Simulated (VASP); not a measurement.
The system is CoCl2.

```
Co Cl
1.0
     0.00000    3.06186    3.06186
     3.06186    0.00000    3.06186
     6.12372    6.12372    0.00000
Co Cl
2 4
Cartesian
  0.0000 0.0000 0.0000
  3.0619 3.0619 0.0000
  1.5309 1.5309 1.5309
  4.5928 4.5928 1.5309
  4.5928 4.5928 4.5928
  7.6547 7.6547 4.5928
```

The cell comes from a database or a generator and needn't be the stable form of this composition.

Base run:

```yaml
Program: VASP 6.6.1
Functional: LDA
Potentials_or_basis: VASP PAW LDA potentials, release 64 (Co, Cl)
Cutoff: 520 eV
k_mesh: 5 × 5 × 5
Occupations: gaussian, width 0.05 eV
Spin: collinear spin, antiferromagnetic start
Starting_moments: "[2.0, -2.0, 0.0, 0.0, 0.0, 0.0] μB"
Hubbard_terms: Co d U = 7 eV
```

Its results: band gap on the k mesh 2.63 eV; pressure -3.8 GPa; net moment 0.00 μB per cell; site moments Co +2.77, -2.77; Cl +0.04, -0.04 μB.

Q: The run is repeated on the same cell with these changes: hubbard terms from Co d U = 7 eV to Co d U = 3 eV; further incar settings from ALGO = Normal; EDIFF = 1e-06; NBANDS = 36 to ALGO = Fast; EDIFF = 1e-06. What comes out?

A: Band gap on the k mesh 1.60 eV; pressure -5.9 GPa; net moment 0.00 μB per cell; site moments Co +2.57, -2.57; Cl +0.07, -0.07 μB.

Caveats: an odd mesh through Γ misses points on the zone boundary, where band edges often lie.

Not every run made on this cell is shown here.

Run times: of two timed runs behind this (LDA+U single point; inputs of 6 atoms), the shorter needed 5.5 min of wall time and the longer 8 min, on one MPI rank of AMD EPYC 7571. Launch command: `mpirun -np 1 vasp_std > vasp.out`. The hosts were shared with other jobs, which can slow a run.
